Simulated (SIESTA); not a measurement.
**TlS under changes of volume**

One of the cells (24.310 Å³/atom); the others are scaled copies at fixed shape and fractional positions:

```
CELL_PARAMETERS angstrom
0.00005 2.89689 2.89689
2.89689 0.00005 2.89689
2.89689 2.89689 0.00005
ATOMIC_POSITIONS crystal
Tl 0.00000 0.00000 0.00000
S 0.50000 0.50000 0.50000
```

The cell was built by a generator and needn't be a form met in nature.

```yaml
Program: SIESTA 5.4.2
Functional: vdW-DF-cx
Potentials_or_basis: PseudoDojo 0.4 standard (PBE files)
Basis: DZP (energy shift 0.002 Ry; radii capped at 9.5 bohr)
Grid_cutoff: 500 Ry
Energy_shift: 0.002 Ry
k_mesh: 6 × 6 × 6
Occupations: fermi-dirac, width 0.05 eV
Spin: no spin polarisation
```

| volume (Å³/atom) | energy over the lowest point (meV/atom) | pressure (GPa) |
| --- | --- | --- |
| 22.852 | ? | ? |
| 23.338 | 6.62 | 2.4 |
| 23.824 | 1.45 | 1.1 |
| 24.310 | 0.00 | -0.1 |
| 24.796 | 1.87 | -1.1 |
| 25.283 | 6.67 | -2.0 |
| 25.769 | 14.04 | -2.8 |

Question: What does the run at 22.852 Å³/atom give?

Answer: Energy over the lowest point 15.91 meV/atom; pressure 3.8 GPa.

Worked out: A Birch-Murnaghan fit of order 3 (a polynomial in V^(-2/3)) to the other rows has its minimum at 24.27 Å³/atom with B0 = V·E''(V) = 55 GPa and B' = 5.1. It gives 16.02 meV/atom at 22.852 Å³/atom, against the run's 15.91, and -dE/dV = 3.9 GPa, against 3.8.

Energies are extrapolated to zero smearing.

Caveats: semicore shells carry a single zeta, which can move pressures by several GPa and volumes by a few percent; the potentials were made for another functional, which shifts forces and pressure; the basis of atomic orbitals isn't converged, which shifts pressures, moduli and gaps.

Run times: 7 timed runs behind this (vdW-DF-cx single point; inputs of 2 atoms) took 46 to 53 s of wall time each (median 48 s), on one thread of Arm Neoverse V1. Launch command of the longest: `siesta TlS.fdf > TlS.out 2>&1`. The hosts were shared with other jobs.
